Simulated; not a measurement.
**LuAsO4 (zircon structure)**

Computed with an electronic-structure code (plane waves, PAW, 500 eV cutoff): r²SCAN, scalar-relativistic, no spin polarisation, Γ-centred 4×4×4 mesh, 0.05 eV Gaussian smearing; PAW files: the program's generated set soft_2.

```yaml
crystal:
  lattice:
    - [-3.47871, 3.47871, 3.11690]
    - [3.47871, -3.47871, 3.11690]
    - [3.47871, 3.47871, -3.11690]
  atoms:
    - { symbol: As, position: [0.50000, 0.50000, 0.00000] }
    - { symbol: As, position: [0.25000, 0.75000, 0.50000] }
    - { symbol: Lu, position: [0.75000, 0.25000, 0.50000] }
    - { symbol: Lu, position: [0.00000, 0.00000, 0.00000] }
    - { symbol: O, position: [0.13961, 0.32260, 0.81701] }
    - { symbol: O, position: [0.61039, 0.92740, 0.68299] }
    - { symbol: O, position: [0.24441, 0.92740, 0.31701] }
    - { symbol: O, position: [0.50559, 0.32260, 0.18299] }
    - { symbol: O, position: [0.67740, 0.86039, 0.18299] }
    - { symbol: O, position: [0.07260, 0.75559, 0.68299] }
    - { symbol: O, position: [0.07260, 0.38961, 0.31701] }
    - { symbol: O, position: [0.67740, 0.49441, 0.81701] }
```

The start was a prototype's sites filled with these elements; the Crystallography Open Database holds the compound in this structure.

The run above is the reference. The same cell was run again with other input settings; several of them aren't fit for production, so the rows show the settings' effect and aren't properties of the material.

| keys changed | outcome | ΔE (meV/atom) | P (GPa) | gap on the mesh (eV) | cell moment (μB) | largest force component (eV/Å) | SCF iterations | rough core-seconds | new warnings |
| --- | --- | --- | --- | --- | --- | --- | --- | --- | --- |
| none (reference) | converged | 0.0 | 0.0 | 4.72 | – | 0.000 | – | – | – |
| kpoints.mp_grid.grid: [4, 4, 4] → [2, 2, 2] | converged | 2.5 | 0.0 | 4.71 | – | 0.012 | 8 | 8 | – |
| kpoints.mp_grid.grid: [4, 4, 4] → [5, 5, 5]; basis.ecutrho_ratio: 4 → 8 | converged | 0.0 | 0.0 | 4.72 | – | 0.000 | 9 | 30 | – |
| scf.lower_state_search: "off" | converged | 0.0 | 0.0 | 4.72 | – | 0.000 | 9 | 19 | – |

These changes also left energy (to 0.1 meV/atom), pressure, gap, moment and forces as in the reference: scf.initial_density.chi_scale: 0.0.

ΔE is the energy with the smearing extrapolated to zero. It is left out where the change alters the Hamiltonian or the spin treatment. The varied runs start from atomic densities (corrected by the program's trained start where that serves), with the default search for lower states unless a row changes it.

(1) What happens with these changes: hamiltonian.xc: "r2scan" → "revpbe"; kpoints.mp_grid.shift: [0.5, 0.5, 0.5]?

(2) What happens with these changes: total_charge: -1; scf.occupations.width: 0.05 → 0.15; scf.occupations.method: "gaussian" → "fermi_dirac"?

Answers:

(1) outcome converged, P (GPa) 9.5, gap on the mesh (eV) 4.53, largest force component (eV/Å) 0.454, SCF iterations 9, rough core-seconds 15.

(2) outcome converged, P (GPa) 7.1, gap on the mesh (eV) metal, largest force component (eV/Å) 1.388, SCF iterations 11, rough core-seconds 40.

Changing scf.initial_density.chi_scale only steers the path to self-consistency, so the energy stays within 0.5 meV/atom.

3 further runs (cut off, refused for memory, with changed atoms or starts, or in doubt) are left out.

Of the reference: Semilocal functionals underestimate band gaps, commonly by a third or more. These numbers lack spin–orbit coupling.

Hardware used for the timed runs behind this: 4 threads of Intel Xeon Platinum 8488C (Sapphire Rapids). The hosts were shared with other jobs. The program was a development build.
